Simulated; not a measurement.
Band table of Au (flat honeycomb layer)

```
CELL_PARAMETERS angstrom
4.47414 0.00000 0.00000
-2.23707 3.87472 0.00000
0.00000 0.00000 16.00000
ATOMIC_POSITIONS crystal
Au 0.33333 0.66667 0.50000
Au 0.66667 0.33333 0.50000
```

The layer was relaxed from a prototype, whose stability wasn't tested.

All numbers are PBE results (with spin–orbit coupling) from the program, with a Γ-centred 9×9×1 k mesh, Fermi–Dirac smearing of 0.03 eV, no spin polarisation. Methods: LAPW: all electrons, basis error target 1 meV/atom.

This run: spin-orbit coupling on.

Path points, in fractions of the reciprocal vectors: Γ (0.000, 0.000, 0.000), M (0.500, 0.000, 0.000), K (0.333, 0.333, 0.000). Levels in eV from the Fermi level; bands 65 to 102, counted from the lowest band of the run. The gap is under 0.03 eV.

```
# k(1/Å) point b65 b66 b67 b68 b69 b70 b71 b72 b73 b74 b75 b76 b77 b78 b79 b80 b81 b82 b83 b84 b85 b86 b87 b88 b89 b90 b91 b92 b93 b94 b95 b96 b97 b98 b99 b100 b101 b102
0.000 Γ -5.42 -5.42 -4.09 -4.09 -3.77 -3.77 -3.72 -3.72 -2.92 -2.92 -2.80 -2.80 -2.51 -2.51 -2.35 -2.35 -1.40 -1.40 -1.17 -1.17 -1.02 -1.02 2.49 2.49 5.64 5.64 6.46 6.46 6.77 6.77 7.03 7.03 8.23 8.23 8.39 8.39 8.97 8.97
0.203 - -5.31 -5.31 -4.20 -4.20 -3.92 -3.92 -3.71 -3.71 -2.98 -2.98 -2.72 -2.72 -2.30 -2.30 -2.19 -2.19 -1.40 -1.40 -1.22 -1.22 -1.03 -1.03 2.74 2.74 5.61 5.61 5.79 5.79 6.62 6.62 6.92 6.92 7.12 7.12 9.10 9.10 9.27 9.27
0.405 - -5.04 -5.04 -4.44 -4.44 -4.15 -4.15 -3.71 -3.71 -3.11 -3.11 -2.47 -2.47 -1.99 -1.99 -1.79 -1.79 -1.44 -1.44 -1.23 -1.23 -1.00 -1.00 3.40 3.40 3.53 3.53 5.92 5.92 6.24 6.24 7.11 7.11 7.36 7.36 8.80 8.80 9.12 9.12
0.608 - -4.86 -4.86 -4.63 -4.63 -4.20 -4.20 -3.72 -3.72 -3.19 -3.19 -2.23 -2.23 -1.80 -1.80 -1.60 -1.60 -1.17 -1.17 -1.02 -1.02 -0.92 -0.92 1.60 1.60 4.35 4.35 4.96 4.96 7.00 7.00 7.44 7.44 8.05 8.05 8.07 8.07 8.55 8.55
0.811 M -4.85 -4.85 -4.68 -4.68 -4.16 -4.16 -3.72 -3.72 -3.22 -3.22 -2.14 -2.14 -1.81 -1.81 -1.53 -1.53 -0.99 -0.99 -0.90 -0.90 -0.38 -0.38 0.39 0.39 4.54 4.54 5.07 5.07 6.63 6.63 7.92 7.92 8.08 8.08 8.50 8.50 8.98 8.98
0.928 - -4.89 -4.89 -4.66 -4.66 -4.14 -4.14 -3.74 -3.74 -3.19 -3.19 -2.15 -2.15 -1.82 -1.82 -1.51 -1.51 -1.01 -1.01 -0.83 -0.83 -0.32 -0.32 0.37 0.37 4.12 4.12 5.14 5.14 6.62 6.62 8.07 8.07 8.14 8.14 8.85 8.85 9.03 9.03
1.045 - -4.96 -4.96 -4.64 -4.64 -4.09 -4.09 -3.78 -3.78 -3.12 -3.12 -2.19 -2.19 -1.82 -1.82 -1.48 -1.48 -1.00 -1.00 -0.68 -0.68 -0.16 -0.16 0.29 0.29 3.27 3.27 5.35 5.35 6.62 6.62 8.28 8.28 8.29 8.29 8.79 8.79 9.19 9.19
1.162 - -5.02 -5.02 -4.62 -4.62 -4.04 -4.04 -3.82 -3.82 -3.06 -3.06 -2.23 -2.23 -1.82 -1.82 -1.47 -1.47 -0.95 -0.95 -0.44 -0.44 0.01 0.01 0.16 0.16 2.49 2.49 5.69 5.69 6.51 6.51 8.33 8.33 8.54 8.54 8.56 8.56 9.46 9.46
1.279 K -5.04 -5.04 -4.61 -4.61 -4.02 -4.02 -3.84 -3.84 -3.03 -3.03 -2.24 -2.24 -1.82 -1.82 -1.47 -1.47 -0.92 -0.92 -0.11 -0.11 -0.04 -0.04 0.04 0.04 2.15 2.15 6.09 6.09 6.18 6.18 8.15 8.15 8.89 8.89 8.90 8.90 8.93 8.93
1.513 - -4.95 -4.95 -4.63 -4.63 -4.10 -4.10 -3.79 -3.79 -3.09 -3.09 -2.23 -2.23 -1.82 -1.82 -1.44 -1.44 -1.17 -1.17 -0.75 -0.75 -0.63 -0.63 1.24 1.24 3.11 3.11 4.91 4.91 7.33 7.33 7.48 7.48 8.21 8.21 8.60 8.60 9.03 9.03
1.747 - -4.96 -4.96 -4.54 -4.54 -4.16 -4.16 -3.73 -3.73 -3.11 -3.11 -2.40 -2.40 -1.85 -1.85 -1.78 -1.78 -1.38 -1.38 -1.21 -1.21 -0.95 -0.95 3.07 3.07 3.70 3.70 4.90 4.90 6.46 6.46 7.32 7.32 7.58 7.58 8.85 8.85 9.64 9.64
1.981 - -5.27 -5.27 -4.24 -4.24 -3.96 -3.96 -3.72 -3.72 -3.00 -3.00 -2.69 -2.69 -2.26 -2.26 -2.13 -2.13 -1.40 -1.40 -1.23 -1.23 -1.02 -1.02 2.83 2.83 5.33 5.33 5.84 5.84 6.66 6.66 6.81 6.81 6.98 6.98 9.18 9.18 9.62 9.62
2.215 Γ -5.42 -5.42 -4.09 -4.09 -3.77 -3.77 -3.72 -3.72 -2.92 -2.92 -2.80 -2.80 -2.51 -2.51 -2.35 -2.35 -1.40 -1.40 -1.17 -1.17 -1.02 -1.02 2.49 2.49 5.64 5.64 6.46 6.46 6.77 6.77 7.03 7.03 8.23 8.23 8.39 8.39 8.97 8.97
```

Timing: the run behind this (2 atoms in its input) needed 6.8 min (wall time) on 2 threads of Arm Neoverse V1, with a peak memory of 1.7 GiB. Command: `dft run input.yaml --threads 2 --pin off --max-ram 4096MiB --backend cpu --events-out ev --progress --plain --runs-dir out`. The host was shared with other jobs. The program was a development build.
